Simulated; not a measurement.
# MoS2: the cell at several levels of theory, part 2 of 2

The system is a MoS2 bilayer, stacking A'B, a generated structure that needn't be the ground state.

Plane waves. The steps go on from the part before.

### Step 3. r2SCAN+rVV10: cell and atoms

It starts from the cell of step 2.

File input.yaml:

```yaml
crystal:
  lattice:
    - [3.154925872, 0.0, 0.0]
    - [-1.577462936, 2.7322459522, 0.0]
    - [0.0, 0.0, 43.3800358432]
  atoms:
    - { symbol: Mo, position: [0.3333333333, 0.6666666667, 0.2527070893] }
    - { symbol: S, position: [0.6666666667, 0.3333333333, 0.2887312205] }
    - { symbol: S, position: [0.6666666667, 0.3333333333, 0.2165757679] }
    - { symbol: Mo, position: [0.3333333333, 0.6666666667, 0.3927511141] }
    - { symbol: S, position: [0.0, 0.0, 0.4288824356] }
    - { symbol: S, position: [0.0, 0.0, 0.3567269829] }
  periodic: [true, true, false]
kpoints:
  mp_grid: { grid: [12, 12, 1] }
hamiltonian:
  xc: r2scan
  dispersion: rvv10
scf:
  occupations: { method: fermi_dirac, width: 0.02 }
relax:
  f_tol: 0.005
  cell: {}
output:
  write_density: true
  write_potential: true
  elf: true
  volumetric_format: npy
```

Command:

```
$ dft run input.yaml --threads 4 --pin off --max-ram 5529MiB --backend cpu --events-out ev --progress --plain --runs-dir out
```

Standard output (excerpt; [...] marks lines left out):

```text
Warning: RAYON_NUM_THREADS=4 ignored (pool sized by the plan → 4); use --threads N
[...]
Pseudopotentials: kind: paw
Pseudopotential: Mo, paw, valence charge 14, recommended cutoff 500 eV (meta_gga), Mo.paw
Pseudopotential: S, paw, valence charge 6, recommended cutoff 500 eV (meta_gga), S.paw
Functional definition: r2SCAN+rVV10
[...]
Crystal: 6 atoms, lattice volume = 373.937 Å³
Basis set: ecut = 500 eV, 9471 PW (Γ), exchange–correlation on 108×108×1440 points (64 copies of the dense FFT grid, shifted against one another)
Bands: 32, of which v1, the nominal top of the filled ones, is band 26 counted from 1 (25 counted from 0)
Symmetry: 12 space group operations
Space group: P-3m1 (ITA 164), of the structure as read, at distance tolerance 7.2e-5 Å
k-points: 19 of 144
[...]
rVV10 density: all electrons in the spheres
[...]
SCF iter   1: F=—  HF=-13558.866890 eV  |F-HF|=—  |Δ(HF+E_count)|=         —  Δρ=5.53e-3  dr2=1.83e-1  dr2_τ=1.03e-1  ethr=1.77e-3  ⟨swp⟩=16.4  Hψ=4930  notcnv=0
[...]
WARN: The output density's exchange-correlation potential varies sharply where the density is thin. Do not read a vacuum level from v_tot or v_xc, or from such a field of the output density. On a cell that repeats whose density bears no net charge and no dipole along the vacuum's axis use [...]
        0.005147       0.000000       0.000000
        0.000000       0.005147       0.000000
        0.000000       0.000000       0.000000
  P = ½ c Tr σ = 0.0051 N/m
--- Band table (eV; the first three rows and the last of 19) ---
[...]
--- Relaxed structure (6 steps of the walk, 5 accepted, 1 SCFs on fresh bases) ---
  F+E_penalty+E_count = -13558.97359769 eV   max|allowed force component| = 4.179e-3 eV/Å   (the final SCF, on the basis selected at the relaxed cell)
  cell:  # Å, volume = 378.4670 Å³
    - [3.1739765678906244, 0.0, -1.85758239706448e-128]
    - [-1.5869882839453122, 2.748744338809825, -7.8291859424061e-129]
    - [-2.554164320678653e-127, -2.7176920915093404e-127, 43.3800358432]
  atoms:
    - { symbol: Mo, position: [0.33333333333333337, 0.6666666666666667, 0.2503465997875709] }
    - { symbol: S, position: [0.6666666666666667, 0.33333333333333337, 0.28617895221660106] }
    - { symbol: S, position: [0.6666666666666667, 0.33333333333333337, 0.2144887671255718] }
    - { symbol: Mo, position: [0.33333333333333337, 0.6666666666666667, 0.3951116036457624] }
    - { symbol: S, position: [1.2108506260190094e-32, 2.725570555714101e-32, 0.43096943630776147] }
    - { symbol: S, position: [1.3773248375935888e-32, 2.5376001725614045e-32, 0.3592792512167322] }
```

It took 2 min on 4 threads of Arm Neoverse V2, shared host; peak memory 2 GiB.

Ionic steps:

```csv
step,energy change (meV/atom),largest force (eV/Å),area (Å²/atom)
1,0.0,0.1501,1.437
2*,1.3,0.3484,1.478
3,-3.1,0.0385,1.454
4,-3.1,0.0393,1.456
5,-3.1,0.0097,1.454
6,-3.1,0.0042,1.454
7,-3.2,0.0042,1.454
```

A star marks a trial step that the optimiser took back.

The table lists every geometry solved, with passes on a fresh basis, whose energies don't compare exactly with the rows above.

|  | before | after | change |
| --- | --- | --- | --- |
| a (Å) | 3.155 | 3.174 | +0.60 % |
| area (Å²/atom) | 1.437 | 1.454 | +1.21 % |
| shortest distance (Å) | 2.400 | 2.403 | +0.12 % |
| thickness (Å) | 9.210 | 9.391 | +0.181 Å |

Density in a lattice plane of the grid's cell (edges 3.17 and 43.38 Å, at 0.000 of the third edge), which holds S.

Values in e/Å³, 12 rows by 6 columns:
```
0.00 0.00 0.00 0.00 0.00 0.00
0.00 0.00 0.00 0.00 0.00 0.00
0.00 0.00 0.00 0.00 0.00 0.00
0.00 0.00 0.00 0.00 0.00 0.00
0.00 0.00 0.00 0.00 0.00 0.00
0.00 0.00 0.00 0.00 0.00 0.00
1.03 0.92 0.42 0.23 0.42 0.92
0.35 0.22 0.07 0.03 0.07 0.22
0.17 0.22 0.49 0.88 0.49 0.22
0.00 0.00 0.00 0.00 0.00 0.00
0.00 0.00 0.00 0.00 0.00 0.00
0.00 0.00 0.00 0.00 0.00 0.00
```
Columns run along the first of these edges and rows up along the second, over one cell in 6 and 12 even steps from the bottom left corner. Atoms in the plane (fractional): S at (0.00, 0.43), S at (0.00, 0.36).

ELF in the same plane.

Values, 12 rows by 6 columns:
```
0.00 0.00 0.00 0.00 0.00 0.00
0.00 0.00 0.00 0.00 0.00 0.00
0.00 0.00 0.00 0.00 0.00 0.00
0.00 0.00 0.00 0.00 0.00 0.00
0.00 0.00 0.00 0.00 0.00 0.00
0.03 0.01 0.00 0.00 0.00 0.01
0.60 0.79 0.51 0.11 0.51 0.79
0.91 0.82 0.26 0.02 0.26 0.82
0.47 0.30 0.21 0.31 0.21 0.30
0.00 0.01 0.04 0.09 0.04 0.01
0.00 0.00 0.00 0.00 0.00 0.00
0.00 0.00 0.00 0.00 0.00 0.00
```
Columns run along the first of these edges and rows up along the second, over one cell in 6 and 12 even steps from the bottom left corner. Atoms in the plane (fractional): S at (0.00, 0.43), S at (0.00, 0.36).

Both are smooth fields of the valence electrons: close to the nuclei they are not physical.

The highest ELF values outside the cores: 0.96 beside S, off the lines to its neighbours, 0.9 Å from S; 0.87 on the S–Mo line, 0.8 Å from S; 0.87 in the shell around S, 0.8 Å from S.

### Step 4. PBE-D4: cell and atoms

input.yaml: that of step 3 with these lines changed.

```diff
@@ -16,4 +16,4 @@
 hamiltonian:
-  xc: r2scan
-  dispersion: rvv10
+  xc: pbe
+  dispersion: d4
 scf:
@@ -23,6 +23 @@
   cell: {}
-output:
-  write_density: true
-  write_potential: true
-  elf: true
-  volumetric_format: npy
```

Command:

```
$ dft run input.yaml --threads 4 --pin off --max-ram 5529MiB --backend cpu --events-out ev --progress --plain --runs-dir out
```

Standard output (excerpt; [...] marks lines left out):

```text
Warning: RAYON_NUM_THREADS=4 ignored (pool sized by the plan → 4); use --threads N
[...]
[... 4 set-up lines as earlier in the session ...]
[...]
Crystal: 6 atoms, lattice volume = 373.937 Å³
Basis set: ecut = 420 eV, 7237 PW (Γ), exchange–correlation on 48×48×600 points (8 copies of the dense FFT grid, shifted against one another)
Bands: 32, of which v1, the nominal top of the filled ones, is band 26 counted from 1 (25 counted from 0)
[... 2 set-up lines as earlier in the session ...]
k-points: 19 of 144
[...]
SCF iter   1: F=—  HF=-13527.830658 eV  |F-HF|=—  |Δ(HF+E_count)|=         —  Δρ=3.07e-3  dr2=6.43e-2  ethr=1.77e-3  ⟨swp⟩=16.2  Hψ=5010  notcnv=0
[...]
       -0.000000       0.000000       0.000000
  P = ½ c Tr σ = 0.0005 N/m
--- Relaxed structure (3 steps of the walk, 2 accepted, 1 SCFs on fresh bases) ---
  F+E_penalty+E_count = -13527.84179955 eV   max|allowed force component| = 3.661e-3 eV/Å   (the final SCF, on the basis selected at the relaxed cell)
  cell:  # Å, volume = 374.3676 Å³
    - [3.1567404400354646, 0.0, 2.770300758222834e-129]
    - [-1.5783702200177323, 2.7338174142243803, -9.553890570744789e-129]
    - [3.8091464289194424e-128, -1.2969558689288017e-127, 43.3800358432]
  atoms:
    - { symbol: Mo, position: [0.33333333333333326, 0.6666666666666665, 0.2521242550319998] }
    - { symbol: S, position: [0.6666666666666665, 0.33333333333333326, 0.28812440370267534] }
    - { symbol: S, position: [0.6666666666666665, 0.33333333333333326, 0.21603164591406732] }
    - { symbol: Mo, position: [0.33333333333333326, 0.6666666666666665, 0.39333394840133357] }
    - { symbol: S, position: [9.398519157634828e-33, 1.8797038315269657e-32, 0.429426557519266] }
    - { symbol: S, position: [7.344340609269405e-33, 1.7293275250048085e-32, 0.35733379973065793] }
```

Run time: 18 s. Hardware: 4 threads of Arm Neoverse V2, shared host; peak memory 0.79 GiB.

Ionic steps:

```csv
step,energy change (meV/atom),largest force (eV/Å),area (Å²/atom)
1,0.0,0.0288,1.437
2*,0.2,0.0780,1.442
3,-0.1,0.0037,1.438
4,-0.1,0.0037,1.438
```

A star marks a trial step that the optimiser took back.

The table lists every geometry solved, with passes on a fresh basis, whose energies don't compare exactly with the rows above.

```
                       before  after    change
                a (Å)   3.155  3.157   +0.06 %
       area (Å²/atom)   1.437  1.438   +0.12 %
shortest distance (Å)   2.400  2.400   +0.00 %
        thickness (Å)   9.210  9.257  +0.047 Å
```

### Step 5. The cells side by side

This closing draws on all 2 parts.

| level | a (Å) | area (Å²/atom) | SCF geometries |
| --- | --- | --- | --- |
| PBE-D3(BJ) | 3.155 | 1.437 | 8 |
| r2SCAN+rVV10 | 3.174 | 1.454 | 7 |
| PBE-D4 | 3.157 | 1.438 | 4 |

What this shows: From the start to the first minimum the area moved by -17.2 %. The area runs from PBE-D3(BJ) (least) to r2SCAN+rVV10 (most), a spread of 1.2 %, or 0.6 % in length if all axes shared it alike.
